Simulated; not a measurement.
SnGeO₄ (rutile sites, P-42_1m): the band gap by level of theory

All numbers come from an electronic-structure code. No magnetic order. The prototype was imposed, so other structures may be more stable.

The cell is SnGeO₄ on the sites of the rutile structure (relaxed group P-42_1m); cell and atoms were relaxed with r2SCAN. Space group P-42_1m (No. 113), tetragonal; a = 4.584 Å, c = 6.084 Å in the conventional setting, 10.65 Å³ an atom. Sn has 6 O at 2.03–2.06 Å; O has 1 Ge at 1.90 Å and 2 Sn at 2.03–2.06 Å; Ge has 6 O at 1.90–1.94 Å; O has 2 Ge at 1.90–1.94 Å and 1 Sn at 2.05 Å.

```
Sn O Ge
1.0
     4.58390    0.00000    0.00000
     0.00000    4.58390    0.00000
     0.00000    0.00000    6.08422
Sn O Ge
2 8 2
Direct
  0.00000 0.50000 0.13127
  0.50000 0.00000 0.86873
  0.68648 0.81352 0.14195
  0.31352 0.18648 0.14195
  0.81352 0.31352 0.85805
  0.18648 0.68648 0.85805
  0.70064 0.79936 0.60911
  0.29936 0.20064 0.60911
  0.79936 0.29936 0.39089
  0.20064 0.70064 0.39089
  0.00000 0.50000 0.61806
  0.50000 0.00000 0.38194
```

Relaxed lattice by functional, symmetry kept:
```tsv
functional	k mesh	a (Å)	c (Å)	volume (Å³/atom)
PBE	6×6×4	4.659	6.155	11.13
r2SCAN	6×6×4	4.584	6.084	10.65
PBEsol	6×6×4	4.598	6.109	10.76
```

Band edges at fixed r2SCAN geometry:

| level | k mesh | gap (eV) | kind | edges | least direct gap (eV) |
| --- | --- | --- | --- | --- | --- |
| PBE | 6×6×4 | 1.18 | direct | Γ | 1.18 |
| PBE+SOC | 6×6×4 | 1.18 | direct | Γ | 1.18 |
| r2SCAN | 6×6×4 | 1.85 | direct | Γ | 1.85 |
| HSE06 | 4×4×4 | 2.99 | direct | Γ | 2.99 |
| PBE0 | 4×4×4 | 3.71 | direct | Γ | 3.71 |

PBE, PBE+SOC: smearing of 0.02 eV; the others have fixed occupations.
Wave cutoffs: 420 eV, 500 eV (r2SCAN).

The HSE06 gap is direct at Γ: 2.99 eV. Spin-orbit coupling changes the PBE gap by 0.00 eV, to 1.18 eV.

r2SCAN covers 37 % of the step from PBE to HSE06. Spin-orbit coupling moves the least or the direct gap by up to 0.01 eV, so it can be left out where a tenth of an eV counts. All these functionals give a gap of the same kind, direct.

Only the levels marked +SOC include spin-orbit coupling.

The meshes of the hybrids are coarse, so their gaps aren't converged to the digits shown.

Time and hardware: 8 timed runs behind this (inputs of 12 atoms) needed 4.9 to 84 s of wall time each (median 17 s), on one NVIDIA H100 GPU, with 2 threads of AMD EPYC 7R13 (Zen 3). For example: r2SCAN single point, 4.9 s; PBE band structure, 7.5 s; r2SCAN relaxation, 16 s; PBEsol relaxation, 30 s; HSE06 single point, 82 s; PBE0 single point, 84 s. Each time covers all that its run computed. The hosts were shared, and the program was a development build.
